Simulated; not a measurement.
**Kick test of a cell of CaC2**

The cell was relaxed from a distorted copy of a database structure.

Computed with an electronic-structure code, DFT PBE, scalar-relativistic, plane waves, PAW. Plane waves to 420 eV, a k mesh through Γ of 10×10×10 on the computed 3-atom cell and Gaussian smearing (0.02 eV); no spin polarisation.

The cell below (3 atoms, space group Immm (No. 71)) is relaxed within its symmetry.

```yaml
crystal:
  lattice:
    - [-1.89317, 2.44336, 2.67769]
    - [1.89317, -2.44336, 2.67769]
    - [1.89317, 2.44336, -2.67769]
  atoms:
    - { symbol: Ca, position: [0.00000, 0.00000, 0.00000] }
    - { symbol: C, position: [0.62861, 0.50000, 0.12861] }
    - { symbol: C, position: [0.37139, 0.50000, 0.87139] }
```

For the test a repeat of it with 6 atoms (edges 4.09, 4.09, 6.56 Å) was strained at random (σ = 1.5 % a component), the atoms were moved at random (σ = 0.05 Å), and all was relaxed again on a coarse 4×4×2 mesh (in the run’s order of axes) with 0.10 eV smearing, with no symmetry imposed.

Question: What happens?

Answer: It returns, within 1 meV/atom of the unmoved cell on that mesh and with the same symmetry when read at 0.1 Å (P-1 at 0.01 Å, so small strains and shifts remain). So it is stable against the distortions that fit this cell and that this random move excites. Modes that don't fit the cell aren't tested.

Wall times, where recorded: PBE single point (6 atoms), 1.9 s; PBE cell relaxation (2 runs, 3 to 6 atoms), 14 to 31 s each. They ran on one thread of Arm Neoverse V2. Launch command: `dft run input.yaml --threads 1 --pin off --max-ram 2560MiB --backend cpu --events-out ev --progress --plain --runs-dir out`. Each time covers all that its run computed. The hosts were shared, and the program was a development build.
